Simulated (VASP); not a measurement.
# Co: Hubbard U by linear response

Co, P6_3/mmc (no. 194), 8 atoms in the cell. PBEsol, linear-response Hubbard U; PAW potentials Co (PBE set).

Shifted element: Co; Shifted shell (l): 2; Cell repeated: 2 × 2 × 1; Shifts (eV): -0.2, 0.2; Shifts on single spins too: yes.

## Input

INCAR.step1:
```
PREC = Accurate ; ENCUT = 450
EDIFF = 1E-7 ; NELM = 200
ALGO = Normal ; ISMEAR = 1
SIGMA = 0.1 ; LREAL = False
LASPH = True ; LMAXMIX = 4
LORBIT = 11 ; LWAVE = True
LCHARG = True ; GGA = PS
ISPIN = 2 ; MAGMOM = 2.5 2.5 2.5 2.5 2.5 2.5 2.5 2.5
AMIX = 0.2 ; BMIX = 1E-4
AMIX_MAG = 0.8 ; BMIX_MAG = 1E-4
```

INCAR.step2, as INCAR.step1 but for:
```
- LWAVE = True
- LCHARG = True
+ LWAVE = False
+ LCHARG = False
+ LDAU = True
+ LDAUTYPE = 3
+ LDAUL = 2 -1
+ LDAUU = -0.2 0
+ LDAUJ = -0.2 0
+ LDAUPRINT = 1
+ ISTART = 1
+ ICHARG = 11
```

INCAR.step3, as INCAR.step2 but for:
```
- ICHARG = 11
+ ICHARG = 1
```

INCAR.step4, as INCAR.step3 but for:
```
- LDAUU = -0.2 0
- LDAUJ = -0.2 0
- ICHARG = 1
+ LDAUU = 0.2 0
+ LDAUJ = 0.2 0
+ ICHARG = 11
```

INCAR.step5, as INCAR.step4 but for:
```
- ICHARG = 11
+ ICHARG = 1
```

INCAR.step6, as INCAR.step5 but for:
```
- LDAUU = 0.2 0
- LDAUJ = 0.2 0
- ICHARG = 1
+ LDAUU = -0.2 0
+ LDAUJ = 0 0
+ ICHARG = 11
```

INCAR.step7, as INCAR.step6 but for:
```
- ICHARG = 11
+ ICHARG = 1
```

INCAR.step8, as INCAR.step7 but for:
```
- LDAUU = -0.2 0
- ICHARG = 1
+ LDAUU = 0.2 0
+ ICHARG = 11
```

INCAR.step9, as INCAR.step8 but for:
```
- ICHARG = 11
+ ICHARG = 1
```

INCAR.step10, as INCAR.step9 but for:
```
- LDAUU = 0.2 0
- LDAUJ = 0 0
- ICHARG = 1
+ LDAUU = 0 0
+ LDAUJ = -0.2 0
+ ICHARG = 11
```

INCAR.step11, as INCAR.step10 but for:
```
- ICHARG = 11
+ ICHARG = 1
```

INCAR.step12, as INCAR.step11 but for:
```
- LDAUJ = -0.2 0
- ICHARG = 1
+ LDAUJ = 0.2 0
+ ICHARG = 11
```

INCAR.step13, as INCAR.step12 but for:
```
- ICHARG = 11
+ ICHARG = 1
```

KPOINTS:
```
k-points
0
Gamma
  6 6 7
```

POSCAR:
```
Co
1.0
    4.9439998064      0.0000000000      0.0000000000
   -2.4719999032      4.2816294286      0.0000000000
    0.0000000000      0.0000000000      4.0211440800
Co Co
1 7
Direct
    0.3333333334      0.1666666666      0.7500000000
    0.3333333334      0.6666666666      0.7500000000
    0.8333333334      0.1666666666      0.7500000000
    0.8333333334      0.6666666666      0.7500000000
    0.1666666666      0.3333333334      0.2500000000
    0.1666666666      0.8333333333      0.2500000000
    0.6666666666      0.3333333334      0.2500000000
    0.6666666666      0.8333333333      0.2500000000
```

Commands (each step's output is kept before the next begins):
```
cat potpaw_PBE.64/Co/POTCAR potpaw_PBE.64/Co/POTCAR > POTCAR
cp INCAR.step1 INCAR
mpirun -np 8 vasp_std > vasp.out
cp CHGCAR CHGCAR.0
cp WAVECAR WAVECAR.0
cp INCAR.step2 INCAR
mpirun -np 8 vasp_std > vasp.out
cp CHGCAR.0 CHGCAR
cp WAVECAR.0 WAVECAR
cp INCAR.step3 INCAR
mpirun -np 8 vasp_std > vasp.out
cp CHGCAR.0 CHGCAR
cp WAVECAR.0 WAVECAR
cp INCAR.step4 INCAR
mpirun -np 8 vasp_std > vasp.out
cp CHGCAR.0 CHGCAR
cp WAVECAR.0 WAVECAR
cp INCAR.step5 INCAR
mpirun -np 8 vasp_std > vasp.out
cp CHGCAR.0 CHGCAR
cp WAVECAR.0 WAVECAR
cp INCAR.step6 INCAR
mpirun -np 8 vasp_std > vasp.out
cp CHGCAR.0 CHGCAR
cp WAVECAR.0 WAVECAR
cp INCAR.step7 INCAR
mpirun -np 8 vasp_std > vasp.out
cp CHGCAR.0 CHGCAR
cp WAVECAR.0 WAVECAR
cp INCAR.step8 INCAR
mpirun -np 8 vasp_std > vasp.out
cp CHGCAR.0 CHGCAR
cp WAVECAR.0 WAVECAR
cp INCAR.step9 INCAR
mpirun -np 8 vasp_std > vasp.out
cp CHGCAR.0 CHGCAR
cp WAVECAR.0 WAVECAR
cp INCAR.step10 INCAR
mpirun -np 8 vasp_std > vasp.out
cp CHGCAR.0 CHGCAR
cp WAVECAR.0 WAVECAR
cp INCAR.step11 INCAR
mpirun -np 8 vasp_std > vasp.out
cp CHGCAR.0 CHGCAR
cp WAVECAR.0 WAVECAR
cp INCAR.step12 INCAR
mpirun -np 8 vasp_std > vasp.out
cp CHGCAR.0 CHGCAR
cp WAVECAR.0 WAVECAR
cp INCAR.step13 INCAR
mpirun -np 8 vasp_std > vasp.out
```

## Result

- U (eV): 4.8
- U from spin-resolved response (eV): 4.9
- J from spin-resolved response (eV): 0.5
- Bare response (electrons/eV): 1.110
- Relaxed response (electrons/eV): 0.175

Electrons in the shifted shell, density kept fixed:

| Shift (eV) | Electrons |
|---|---|
| -0.20 | 7.046 |
| 0.00 | 7.270 |
| 0.20 | 7.490 |

Electrons in the shifted shell, density relaxed:

| Shift (eV) | Electrons |
|---|---|
| -0.20 | 7.235 |
| 0.00 | 7.270 |
| 0.20 | 7.305 |

Limits: The slopes are limited by the printed digits (0.001 electrons) and by how far each density was converged; images of the shifted atom lie 4.0 Å apart, and larger cells weren't run; one step of the last printed digit moves U by about 0.1 eV.

VASP 6.6.1 took 254 s on 8 cores (Intel Xeon Platinum 8488C (Sapphire Rapids)), a shared host.
